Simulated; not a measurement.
# CdI₂ (CdI₂ type) under strain

CdI₂ built on the CdI₂ prototype, relaxed with r2SCAN+rVV10 in a plane-wave code. The symmetry is P-3m1 (No. 164, trigonal); conventional cell a = 4.247 Å, c = 6.895 Å, 35.90 Å³ an atom. Around Cd lie 6 I at 2.99 Å; around I lie 3 Cd at 2.99 Å.

The axes x, y and z are those of this cell:
```xyz
3
Lattice="4.2470 0.0000 0.0000 -2.1235 3.6780 0.0000 0.0000 0.0000 6.8950" Properties=species:S:1:pos:R:3 pbc="T T T"
Cd    0.0000    0.0000    0.0000
I     0.0000    2.4520    1.7196
I     2.1235    1.2260    5.1755
```

Unstrained: PBE gives an indirect gap of 2.327 eV, from k = (-0.120, 0.120, 0.214) to k = (0, 0.456, 0.359); the least direct gap is 2.621 eV at Γ. With r2SCAN the valence top lies at k = (-0.120, 0.120, 0.214) and the conduction bottom at k = (0, 0.456, 0.359), 2.777 eV higher; the smallest vertical gap, at k = (0, 0.417, 1/4), is 3.145 eV. HSE06 gives an indirect gap of 3.284 eV, from k = (-0.120, 0.120, 0.214) to k = (0, 0.456, 0.359); the least direct gap is 3.654 eV at Γ. Meshes: PBE 12×12×4, r2SCAN 12×12×4, HSE06 6×6×4. Strains are changes of length per length. After each strain the atoms were relaxed again with r2SCAN+rVV10 within the symmetry that the strain leaves, so tilts or polar shifts that break it weren't tested; points keep the names that they have in the unstrained zone. Calculated for a static, non-magnetic cell.

Changes of the least gap in eV (an overlap counts as a negative gap):

| strain | volume change (%) | space group | PBE | r2SCAN | HSE06 |
| --- | --- | --- | --- | --- | --- |
| uniaxial +3.0 % along x | +3.0 | C2/m | -0.024 | -0.036 | – |
| epitaxial -1.5 % in the xy plane, free normal strain +1.17 % | -1.8 | P-3m1 | -0.085 | -0.083 | -0.085 |
| epitaxial +4.0 % in the xy plane, free normal strain -3.28 % | +4.6 | P-3m1 | -0.270 | -0.165 | -0.238 |
| isotropic -1.0 % on every length | -3.0 | P-3m1 | -0.054 | -0.050 | -0.055 |

Uniaxial +3.0 % along x, other directions held. r2SCAN: the gap goes from 2.777 to 2.741 eV (-0.036 eV); the edges go from (-0.120, 0.120, 0.214) → (0, 0.456, 0.359) to Γ–L (0.32) → (0, 0.456, 1/3). Stress change with PBE, compression positive: xx -1.15, yy -0.52, zz -0.29 GPa.

Epitaxial -1.5 % in the xy plane, free normal strain +1.17 %. HSE06: the gap goes from 3.284 to 3.199 eV (-0.085 eV); the edges go from (-0.120, 0.120, 0.214) → (0, 0.456, 0.359) to (-0.083, 0.083, 0.281) → (0, 0.464, 3/8). Stress change with PBE, compression positive: xx +0.85, yy +0.85, zz +0.07 GPa.

Epitaxial +4.0 % in the xy plane, free normal strain -3.28 %. HSE06: the gap goes from 3.284 to 3.046 eV (-0.238 eV); it turns from indirect ((-0.120, 0.120, 0.214) → (0, 0.456, 0.359)) to direct (Γ). Stress change with PBE, compression positive: xx -1.86, yy -1.86, zz -0.17 GPa.

Isotropic -1.0 % on every length. HSE06: the gap goes from 3.284 to 3.229 eV (-0.055 eV); the edges go from (-0.120, 0.120, 0.214) → (0, 0.456, 0.359) to (-0.109, 0.109, 0.232) → (0, 0.453, 0.359). Stress change with PBE, compression positive: xx +0.78, yy +0.78, zz +0.50 GPa.

No spin-orbit coupling is included; it can move band edges with weight on the heavy atoms by tenths of an eV.

Where an edge lies off the special points, it is a point of the mesh or the k point where a search put PBE's edge or least direct gap, reused for the other functionals, whose own edges may lie a little apart.

Coordinates of k points refer to the reciprocal vectors of the primitive cell of the runs.

The meshes of the hybrids are coarse, so their gaps aren't converged to the digits shown.

Wall-clock times with 3 atoms in the input: PBE single point (5 runs), 8.6 to 23 s each; r2SCAN single point (5 runs), 17 to 51 s each; HSE06 single point (4 runs), 5.5 to 7.2 min each. They ran on 4 threads of Intel Xeon at 2.5 GHz (Skylake/Cascade Lake). Launch command: `dft run input.yaml --threads 4 --pin off --max-ram 4608MiB --backend cpu --events-out ev --progress --plain --runs-dir out`. The times give a sense of scale, and aren't a controlled comparison. The hosts were shared, so the times are rough. The program was a development build.
